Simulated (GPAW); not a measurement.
A run of GPAW 26.7.0:

The input run.py:

```python
from ase import Atoms
from ase.dft.bandgap import bandgap
from ase.io import write
from ase.units import GPa
from gpaw import GPAW, PW

atoms = Atoms(['Pd', 'S', 'S'],
              cell=[[3.5140515097, 0.0, 0.0],
                    [-1.7570257548, 3.0432578776, 0.0],
                    [0.0, 0.0, 5.66889441]],
              scaled_positions=[[0.0, 0.0, 0.0],
                                [0.3333333333, 0.6666666667, 0.252],
                                [0.6666666667, 0.3333333333, 0.748]],
              pbc=True)
atoms.set_initial_magnetic_moments([4.0, 0.0, 0.0])

calc = GPAW(mode=PW(600),
            xc='LDA',
            kpts={'size': (6, 6, 4), 'gamma': True},
            occupations={'name': 'methfessel-paxton', 'order': 0, 'width': 0.05, 'fixmagmom': True},
            setups={'Pd': ':d,5.0'},
            nbands=26,
            convergence={'density': 1e-05, 'energy': 1e-05},
            maxiter=150,
            txt='gpaw.txt')
atoms.calc = calc
energy = atoms.get_potential_energy()
forces = atoms.get_forces()
stress = atoms.get_stress()
calc.write('gs.gpw')
write('result.traj', atoms)
print(f'Energy: {energy:.6f} eV')
print('Forces (eV/A):')
print(forces.round(4))
print('Stress (GPa):', (stress / GPa).round(3))
print('Moments:', calc.get_magnetic_moments().round(3))
print('Fermi levels:', calc.get_fermi_levels().round(4), 'eV')
```

Potentials or basis: the program's PAW data sets (release 1.2.1) made for this functional, pw.

Command:

```console
$ OMP_NUM_THREADS=1 python run.py
```

Hardware: 1 thread of AMD EPYC 7R43 64-Core Processor (Zen 3), with other jobs on the host.

Q: Estimate the wall time of this run.

A: It took 78 s on 1 thread of AMD EPYC 7R43 64-Core Processor (Zen 3) (shared host), peak memory 0.2 GiB. Counts: scf iterations 17, plane waves 2048, bands 26, k points 24.
